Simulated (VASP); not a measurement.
**From VASP inputs to the unnamed code: CdTe (strained zincblende)**

INCAR

```
LASPH = .TRUE.
ENCUT = 520
NBANDS = 16
GGA = PE
IBRION = -1
LWAVE = .FALSE.
EDIFF = 1E-7
PREC = Accurate
ISIF = 2
LREAL = .FALSE.
NSW = 0
NELM = 120
LCHARG = .FALSE.
SIGMA = 0.02
ISMEAR = -1
```

KPOINTS

```
KPOINTS created by Atomic Simulation Environment
0
Gamma
6 6 6
0 0 0
```

KPOINTS_OPT

```
special points
6
Reciprocal
0.0000000000 0.0000000000 0.0000000000 1
-0.5000000000 -0.5000000000 0.0000000000 1
-0.3750000000 -0.3750000000 0.2500000000 1
-0.3750000000 0.0000000000 0.3750000000 1
0.0000000000 0.0000000000 0.5000000000 1
-0.5000000000 -0.2500000000 0.2500000000 1
```

POSCAR

```
Cd Te
 1.0000000000000000
    -0.0126824931000000    3.2672726240999999    3.2672726240999999
     3.2672726240999999   -0.0126824931000000    3.2672726240999999
     3.2672726240999999    3.2672726240999999   -0.0126824931000000
 Cd  Te
   1   1
Cartesian
 -0.0025547429213972 -0.0025547429213972 -0.0025547429213972
  1.6330204316963970  1.6330204316963970  1.6330204316963972
```

VASP ran with the recommended PBE PAW datasets (18 valence electrons in the cell).

Problem. Write an unnamed-code input for this cell and level of theory.

Solution. 

```yaml
crystal:
  lattice:
    - [-0.0126824931, 3.2672726241, 3.2672726241]
    - [3.2672726241, -0.0126824931, 3.2672726241]
    - [3.2672726241, 3.2672726241, -0.0126824931]
  atoms:
    - { symbol: Cd, position: [-0.0003917198, -0.0003917198, -0.0003917198] }
    - { symbol: Te, position: [0.2503917198, 0.2503917198, 0.2503917198] }
kpoints:
  mp_grid: { grid: [6, 6, 6] }
  band_path:
    path:
      - [0.0, 0.0, 0.0]
      - [-0.5, -0.5, 0.0]
      - [-0.375, -0.375, 0.25]
      - [-0.375, 0.0, 0.375]
      - [0.0, 0.0, 0.5]
      - [-0.5, -0.25, 0.25]
    npoints: 1
hamiltonian:
  xc: pbe
scf:
  occupations: { method: fermi_dirac, width: 0.02 }
  n_extra_bands: 4
output:
  forces: true
  stress: true
  eigenvalues: true
```

Other inputs would serve too.

```
                              VASP  unnamed
gap between bands v and c  0.66 eV  0.66 eV
         least direct gap  0.66 eV  0.66 eV
                 pressure  1.4 GPa  1.2 GPa
```

The two codes use different PAW datasets and cutoffs. VASP's cell holds 18 valence electrons and the unnamed code's 36. The unnamed code's stress includes a Pulay correction; VASP's doesn't.

Timing: the PBE single point behind this (2 atoms in its input) took 47 s of wall time on one MPI rank of Intel Xeon Platinum 8488C. The command was `mpirun -np 1 vasp_std`. The host was shared with other jobs.
